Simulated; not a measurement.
input.yaml

```yaml
crystal:
  lattice:
    - [2.569259227, 0.0, 0.0]
    - [-1.2846296135, 2.2250437595, 0.0]
    - [0.0, 0.0, 4.1956003177]
  atoms:
    - { symbol: Cr, position: [0.3333333333, 0.6666666667, 0.25] }
    - { symbol: Cr, position: [0.6666666667, 0.3333333333, 0.75] }
hamiltonian:
  xc: r2scan
  pseudopotentials:
    kind: paw
    paw:
      Cr: "pseudopotentials/Cr.paw"
basis:
  ecutwfc: 500
  fft_grid_basis: typed
kpoints:
  mp_grid: { grid: [14, 14, 8], shift: [0, 0, 0] }
magnetization:
  spin_polarized: false
scf:
  occupations: { method: fermi_dirac, width: 0.1 }
relax:
  max_steps: 60
  f_tol: 0.01
  cell: {}
output:
  write_density: true
  write_potential: true
  elf: true
  volumetric_format: npy
```

and its output:

```
Engine: dft, x86_64-unknown-linux-gnu
Pseudopotentials: kind: paw
Pseudopotential: Cr, paw, valence charge 14, recommended cutoff 500 eV (meta_gga) 
Functional definition: r2SCAN
  parameter k0 = 0.174
  parameter k1 = 0.065
  parameter a1 = 4.9479
  exchange = r2scan_x(k0 = k0, k1 = k1, a1 = a1)
  correlation = r2scan_c
Crystal: 2 atoms, lattice volume = 23.985 Å³
Basis set: ecut = 500 eV, 603 PW (Γ), exchange–correlation on 80×80×128 points (64 copies of the dense FFT grid, shifted against one another)
Bands: 18, of which v1, the nominal top of the filled ones, is band 14 counted from 1 (13 counted from 0)
Symmetry: 24 space group operations
Space group: P63/mmc (ITA 194), of the structure as read, at distance tolerance 2.9e-5 Å
k-points: 120 of 1568
Non-local potential: Cr, projectors of the file, l = 0: 3, l = 1: 2, l = 2: 3, l = 3: 1
PAW form: soft (Blöchl's): semilocal exchange-correlation on the pseudo side does not see the compensation charge
PAW frozen core: Cr, regenerated for the run's functional (the file was generated under x = pbe(κ = 0.804, μ = 0.2195149727645171), c = pbe(β = 0.06672455060314922))
PAW one-centre angular grid: Cr, 590 points (default); XC on 160 Gauss nodes
Initial density: superposition of atomic densities (neutral atoms: chi_scale 0, normalization atom), corrected by the library's trained network
Initial wavefunctions: pseudopotential atomic-orbital guess
Functional: x = r2scan, c = r2scan; τ floored in thin density (d = 2e-4 eV/Å³)
SCF iter   1: F=—  HF=-6763.846178 eV  |F-HF|=—  |Δ(HF+E_count)|=         —  Δρ=5.05e-3  dr2=1.59e-3  dr2_τ=8.85e-3  ethr=1.77e-3  ⟨swp⟩=4.3  Hψ=17398  notcnv=0
automatic band count: the SCF goes on with 22 bands, as 18 were too few: the levels above may hold too much charge
SCF iter   2: F=—  HF=-6763.848056 eV  |F-HF|=—  |Δ(HF+E_count)|=   1.88e-3  Δρ=3.92e-3  dr2=1.85e-3  dr2_τ=2.11e-4  ethr=5.70e-6  ⟨swp⟩=2.0  Hψ=6233  notcnv=0
SCF iter   3: F=—  HF=-6763.848667 eV  |F-HF|=—  |Δ(HF+E_count)|=   6.11e-4  Δρ=1.60e-3  dr2=1.79e-4  dr2_τ=5.28e-5  ethr=5.70e-6  ⟨swp⟩=2.3  Hψ=3660  notcnv=0
SCF iter   4: F=—  HF=-6763.848820 eV  |F-HF|=—  |Δ(HF+E_count)|=   1.52e-4  Δρ=4.02e-4  dr2=1.28e-5  dr2_τ=1.34e-6  ethr=6.39e-7  ⟨swp⟩=2.1  Hψ=4155  notcnv=0
SCF iter   5: F=—  HF=-6763.848826 eV  |F-HF|=—  |Δ(HF+E_count)|=   6.58e-6  Δρ=1.22e-4  dr2=1.19e-6  dr2_τ=1.33e-7  ethr=4.57e-8  ⟨swp⟩=3.0  Hψ=4919  notcnv=0
SCF iter   6: F=-6763.848827 eV  HF=-6763.848827 eV  |F-HF|=2.92e-8  |Δ(HF+E_count)|=   7.07e-7  Δρ=2.75e-5  dr2=9.65e-8  dr2_τ=5.65e-9  ethr=3.57e-10  ⟨swp⟩=5.0  Hψ=13708  notcnv=0
...
relax step   7: F+E_penalty+E_count = -6764.00477539 eV  Δ(F+E_penalty+E_count) = -3.950e-5 eV  max|allowed force component| = 9.252e-18 eV/Å  Δτ_max = 0.0000 Å  P = -0.003 GPa  Ω = 23.377 Å³  stress off target by 3.20e-2 GPa  SCF on the basis re-selected at this cell (its energy is not comparable with the rows above)  (6 SCF iters)
basis re-selected at this cell: Δ(F+E_penalty+E_count) = -3.950e-5 eV, ΔP = -0.006 GPa vs the last step (what re-selecting the basis moved, of the pressure what is left beyond the Pulay correction that the steps carried, after the strain that the cell walked since its last selection, with what the two solves' SCF thresholds leave and, on support functions, any second-order correction that the steps lacked; it is no measure of the basis error at this ecutwfc). The dense FFT grid was sized anew with the basis: this SCF ran on 18×18×36 points, the steps before it on 20×20×32, so part of this shift can come from that change (see relax.cell in the input reference). This SCF's stress stands 3.20e-2 GPa from its target on what of the cell is left free (relax.cell.stress_tol is 5.00e-2 GPa) and its largest allowed force component is 9.25e-18 eV/Å (relax.f_tol is 1.00e-2 eV/Å): within both
SCF converged after 6 iterations
Free energy (F): -6764.004775 eV
Harris-Foulkes:  -6764.004775 eV  (|F-HF|=3.91e-11)
Internal energy: -6763.918999 eV  (E = F + TS)
E sigma→0 (E₀):  -6763.961887 eV
Entropy (-TS):   -0.085777 eV (-42.888 meV/atom)
Fermi energy:    18.968596 eV
--- Per-component energies (eV) ---
  E_band       = -327.355184
  E_kinetic    = 688.153174
  E_local      = -2383.816284  (includes V_loc(G=0)·N_el)
  E_nonlocal   = 158.573370
  E_hartree    = 1040.201993
  E_xc         = -275.750414
  E_vxc        = -401.390805  (∫ρ·V_xc dr)
  E_paw        = -2405.085471  (= ΣΔE_a)
  E_vpaw       = -494.672261  (= ΣTr[D̂ρ^β])
  E_aug_tail   = 0.000482  (compensation charges beyond the density's cutoff)
  E_vtau       = 25.393245  (kinetic-family band-sum trace: ∫τ·v_τ [+ j·A + Jᵃ·Aᵃ] dr)
  E_ewald      = -3585.651193
  E_core_change = -0.544655  (= ΣΔE_core)
  E_smearing   = -0.085777  (= −TS)
  E_closure    = 0.000000  (closes the sum)
  Σ components = -6764.004775   (vs F -6764.004775, Δ=0.00e0)
--- Forces (eV/Å), atoms counted from 1 ---
  atom   1  Cr     0.00000000     0.00000000     0.00000000
  atom   2  Cr     0.00000000    -0.00000000     0.00000000
  max |Σ_I F_I| component: 0.00e0 eV/Å
--- Stress (GPa, compression-positive) ---
       -0.020320      -0.000000       0.000000
        0.000000      -0.020320       0.000000
        0.000000       0.000000       0.032029
  P = ⅓ Tr σ = -0.0029 GPa (-0.029 kbar)
--- Band table (eV; the first three rows and the last of 120) ---
  k-point 0: bands = ["-55.5280", "-55.4034", "-25.9640", "-25.2478", "-25.0376", "-25.0376", "-24.9742", "-24.9742", "10.7385", "14.4581", "17.4196", "18.2730", "18.5743", "18.5743", "18.9071", "18.9071", "20.2936", "20.2936", "21.4095", "21.4095", "27.3736", "39.5047"]
  k-point 1: bands = ["-55.5233", "-55.4082", "-25.9375", "-25.2759", "-25.0352", "-25.0352", "-24.9766", "-24.9766", "10.8837", "14.3900", "17.3737", "17.9985", "18.5656", "18.5656", "18.8772", "18.8772", "20.3602", "20.3602", "21.3881", "21.3881", "27.9170", "38.6722"]
  k-point 2: bands = ["-55.5099", "-55.4218", "-25.8618", "-25.3555", "-25.0283", "-25.0283", "-24.9835", "-24.9835", "11.3059", "14.1228", "17.2515", "17.4520", "18.5544", "18.5544", "18.7995", "18.7995", "20.5355", "20.5355", "21.3176", "21.3176", "29.3210", "37.2009"]
  k-point 119: bands = ["-55.2540", "-55.2540", "-25.8086", "-25.8086", "-25.6330", "-25.6330", "-25.3394", "-25.3394", "16.2175", "16.2175", "16.8600", "16.8600", "17.6370", "17.6370", "19.3905", "19.3905", "21.2464", "21.2464", "27.1812", "27.1812", "29.5833", "29.5833"]
--- Relaxed structure (6 steps of the walk, 6 accepted, 1 SCFs on fresh bases) ---
  F+E_penalty+E_count = -6764.00477539 eV   max|allowed force component| = 9.252e-18 eV/Å   (the final SCF, on the basis selected at the relaxed cell)
  cell:  # Å, volume = 23.3773 Å³
    - [2.459591759958576, -7.149192182132389e-36, 0.0]
    - [-1.229795879979288, 2.1300689470630036, 0.0]
    - [0.0, 0.0, 4.462087004225227]
  atoms:
    - { symbol: Cr, position: [0.33333333333333326, 0.6666666666666665, 0.24999999999999994] }
    - { symbol: Cr, position: [0.6666666666666666, 0.33333333333333326, 0.7499999999999999] }
```

Command:

```sh
dft run input.yaml --threads 1 --pin off --max-ram 3584MiB --backend cpu --events-out ev --progress --plain --runs-dir out
```

On 1 thread of Intel(R) Xeon(R) Platinum 8259CL CPU @ 2.50GHz (Skylake/Cascade Lake) (shared host) this took about 56 s of wall time and 55 s of CPU time.
